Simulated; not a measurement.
# CdI2-type ZrSe2

The computed numbers are results of PBE, scalar-relativistic (no spin polarisation) in a plane-wave PAW code at 420 eV, 8×8×4 k-mesh, Gaussian smearing of 0.05 eV. The datasets are the program's generated set soft_2.

```
CELL_PARAMETERS angstrom
7.59774 0.00000 0.00000
-1.89944 3.28992 0.00000
0.00000 0.00000 6.82145
ATOMIC_POSITIONS crystal
Zr 0.00000 0.00000 0.00000
Se 0.16667 0.66667 0.23203
Se 0.33333 0.33333 0.76797
Zr 0.50000 0.00000 0.00000
Se 0.66667 0.66667 0.23203
Se 0.83333 0.33333 0.76797
```

The compound is reported in the structure type of the start.

The cell above (space group P-3m1 at a tolerance of 0.05 Å) comes from a relaxation within its symmetry on a finer mesh. All atoms were then moved at random (spread 0.10 Å) and the cell was relaxed without symmetry.

Question: Does the structure survive?

Answer: It returns: the energy ends within 0.1 meV/atom of the undisturbed cell and space group P-3m1 is found again (tolerance 0.05 Å). The test covers only distortions that fit this cell.

(step (a selection, trial steps included), E − E(end) (meV/atom)): (1, 117.8), (2, 10.7), (3, 2.9), (4, 1.0), (5, 0.4), (6, 0.2), (7, 0.0), (8, 0.0)

The structure is built of weakly bound layers, and this functional has no dispersion term, so their spacing and all that hangs on it (volume, the soft elastic constants, low modes, dielectric constants) are poorly given. The k-mesh is coarse, so small energy differences aren't converged.

Wall-clock times with 6 atoms in the input, where recorded: PBE single point, 21 s; PBE cell relaxation, 8.4 min. They ran on 2 threads of Arm Neoverse V2. Launch command: `dft run input.yaml --threads 2 --pin off --max-ram 2662MiB --backend cpu --events-out ev --progress --plain --runs-dir out`. The times give a sense of scale, and aren't a controlled comparison. The hosts were shared, and the program was a development build.
